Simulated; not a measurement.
Crystal: GaF.

```
Ga F
1.0
     2.88766    0.00000    0.00000
     0.00000    2.88766    0.00000
     0.00000    0.00000    3.91613
Ga F
1 1
Direct
  0.00000 0.00000 0.00000
  0.50000 0.50000 0.50000
```

The cell was built by a generator and needn't be a form met in nature.

* Program: an electronic-structure code
* Task: relaxation of cell and atoms
* Functional: PBEsol0
* Potentials or basis: built-in PAW
* Cutoff: 420 eV (not typed: the program's choice for these potentials)
* k mesh: 5 × 5 × 4
* Occupations: fermi-dirac, width 0.05 eV
* Spin: no spin polarisation

At the start: volume 16.33 Å³/atom.

Problem. How do energy, volume and symmetry change on relaxing?

Solution. It ends after 13 steps and the volume is 14.79 Å³/atom (-9.4 %); space group P4/mmm (No. 123, to 0.05 Å).

Step by step:
```
step  energy change (eV)  largest force (eV/Å)  volume (Å³)
   1              0.0000                0.0000        32.65
   2             -0.1581                0.0000        30.80
   3             -0.2515                0.0000        29.12
   4             -0.2912                0.0000        28.52
   5             -0.3047                0.0000        29.23
   6             -0.3048                0.0000        29.41
   7             -0.3049                0.0000        29.38
   8             -0.3077                0.0000        29.38
   9             -0.3081                0.0000        29.51
  10             -0.3081                0.0000        29.55
  11             -0.3085                0.0000        29.55
  12             -0.3085                0.0000        29.57
  13             -0.3085                0.0000        29.57
```

Final structure:
```
Ga F
1.0
     3.05313    0.00000    0.00000
     0.00000    3.05313    0.00000
     0.00000    0.00000    3.17241
Ga F
1 1
Direct
  0.00000 0.00000 0.00000
  0.50000 0.50000 0.50000
```

Caveat: the k mesh is coarse (spacing up to 0.44 Å⁻¹), so the values aren't converged, least of all with exact exchange; the plane-wave basis is chosen anew once the cell has moved, so the energies of steps on either side of that aren't comparable; the pressure holds a Pulay correction of +0.3 GPa for the finite cutoff; the PAW data sets come from PBE, with cores solved anew for the run's functional, which leaves a small shift of forces and pressure.

The PBEsol0 cell relaxation behind this (2 atoms in its input) needed 76 s (wall time) on one NVIDIA H100 GPU, with 2 threads of AMD EPYC 7R13 (Zen 3). The host was shared, and the program was a development build.
